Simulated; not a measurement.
**Cu3TeS2Cl single point**

Input file of the program:

```yaml
crystal:
  lattice:
    - [3.626648, 2.08638, 3.528495]
    - [-3.677565, 2.116101, 3.564332]
    - [0.00028, -4.114488, 3.492482]
  atoms:
    - { symbol: Te, position: [0.25274, 0.222813, 0.283202] }
    - { symbol: Cl, position: [0.548554, 0.59116, 0.577174] }
    - { symbol: S, position: [0.989712, 0.988284, 0.460152] }
    - { symbol: S, position: [0.50392, 0.972733, 0.940165] }
    - { symbol: Cu, position: [0.755163, 0.215293, 0.767666] }
    - { symbol: Cu, position: [0.758301, 0.761017, 0.213963] }
    - { symbol: Cu, position: [0.176178, 0.763713, 0.754593] }
kpoints:
  mp_grid: { grid: [4, 4, 4], shift: [0.5, 0.0, 0.0] }
magnetization:
  spin_polarized: false
scf:
  occupations: { method: fermi_dirac }
  lower_state_search: "off"
  max_iter: 200
hamiltonian:
  pseudopotentials: { kind: paw }
  xc: r2scan
total_charge: 2
basis:
  ecutwfc: 500
  fft_grid_basis: typed
output:
  forces: true
  stress: true
  eigenvalues: true
  populations: true
  elf: true
  write_potential: true
  volumetric_format: npy
  dos:
    e_range: [-12, 8]
    de: 0.05
    projected: { site_lists: { Cl: [Cl], Cu: [Cu], S: [S], Te: [Te] } }
checkpoint:
  read: saved_state
```

The saved state is an earlier solution for the same cell, perhaps on another mesh. 

Excerpt of what it printed:

```
Pseudopotentials: kind: paw
Pseudopotential: Te, paw, valence charge 16, recommended cutoff 500 eV (meta_gga), Te.paw
Pseudopotential: Cl, paw, valence charge 7, recommended cutoff 500 eV (meta_gga), Cl.paw
Pseudopotential: S, paw, valence charge 6, recommended cutoff 500 eV (meta_gga), S.paw
Pseudopotential: Cu, paw, valence charge 19, recommended cutoff 500 eV (meta_gga), Cu.paw
Functional definition: r2SCAN
  exchange = r2scan_x(k0 = k0, k1 = k1, a1 = a1)
  correlation = r2scan_c
Crystal: 7 atoms, lattice volume = 160.177 Å³
Basis set: ecut = 500 eV, 4037 PW (Γ), exchange–correlation on 160×180×160 points (64 copies of the dense FFT grid, shifted against one another)
Bands: 54, of which v1, the nominal top of the filled ones, is band 45 counted from 1 (44 counted from 0)
Symmetry: 1 space group operations
Space group: P1 (ITA 1), of the structure as read, at distance tolerance 5.4e-5 Å
k-points: 32 of 64 (time reversal used)
Initial density: read from a saved state, or passed on in memory by an earlier SCF of this step, an earlier step, the calling program or the single point that the run made first
Functional: x = r2scan, c = r2scan; τ floored in thin density (d = 2e-4 eV/Å³)
SCF iter   1: F=-29795.9206 eV  Δρ=4.28e-3  dr2=3.61e-3  dr2_τ=5.60e-3
SCF iter   2: F=-29795.9245 eV  Δρ=7.08e-4  dr2=8.39e-4  dr2_τ=2.73e-5
SCF iter   3: F=-29795.9249 eV  Δρ=3.56e-4  dr2=1.80e-4  dr2_τ=4.71e-6
SCF iter   4: F=-29795.9250 eV  Δρ=2.71e-4  dr2=9.53e-5  dr2_τ=6.99e-7
SCF iter   5: F=-29795.9249 eV  Δρ=1.86e-4  dr2=3.87e-5  dr2_τ=1.20e-6
SCF iter   6: F=-29795.9250 eV  Δρ=9.22e-5  dr2=9.93e-6  dr2_τ=1.11e-7
SCF iter   7: F=-29795.9250 eV  Δρ=3.56e-5  dr2=1.80e-6  dr2_τ=1.39e-8
SCF iter   8: F=-29795.9250 eV  Δρ=9.33e-6  dr2=1.46e-7  dr2_τ=2.11e-9
SCF iter   9: F=-29795.9250 eV  Δρ=3.60e-6  dr2=1.93e-8  dr2_τ=2.25e-10
Free energy (F): -29795.9250 eV
Harris-Foulkes:  -29795.9250 eV  (|F-HF|=1.38e-8)
Internal energy: -29795.7751 eV  (E = F + TS)
E sigma→0 (E₀):  -29795.8500 eV
Entropy (-TS):   -0.1499 eV (-21.410 meV/atom)
Fermi energy:    6.1964 eV
--- Per-component energies (eV) ---
  E_band       = -2027.6290
  E_kinetic    = 1425.3592
  E_local      = -19435.6897  (includes V_loc(G=0)·N_el)
  E_nonlocal   = 981.7814
  E_hartree    = 8815.0097
  E_xc         = -626.6805
  E_vxc        = -769.2493  (∫ρ·V_xc dr)
  E_paw        = -11625.6103  (= ΣΔE_a)
  E_vpaw       = -1906.7094  (= ΣTr[D̂ρ^β])
  E_aug_tail   = 0.0004  (compensation charges beyond the density's cutoff)
  E_vtau       = 46.8517  (kinetic-family band-sum trace: ∫τ·v_τ [+ j·A + Jᵃ·Aᵃ] dr)
  E_ewald      = -9328.9710
  E_core_change = -0.9744  (= ΣΔE_core)
  E_smearing   = -0.1499  (= −TS)
  E_deformation_potential = 24.2744  (in the stress; not in F)
--- Stress (GPa, compression-positive) ---
       -3.5826      -0.4256      -0.2246
       -0.4256       6.8623       6.1661
       -0.2246       6.1661       1.0656
  P = ⅓ Tr σ = 1.4484 GPa (14.484 kbar)
--- Löwdin populations: 7 sites ---
  site symbol       q [e]
     0     Te     15.0817
     1     Cl      7.3664
     2      S      6.1791
     3      S      6.2824
     4     Cu     18.1845
     5     Cu     18.2266
     6     Cu     18.2163
  spilling = 0.0051 (of n_electrons = 90.0000)
```

Origin: a cell with a point defect, so it need not be a known compound. Caveats: many states at the Fermi level without spin polarisation, so a magnetic state may lie lower; atoms or cell far from equilibrium; charged cell with a uniform background.

Time and hardware: the run behind this (7 atoms in its input) took 80 s (wall time) on 2 threads (processor not recorded). The program was a development build.
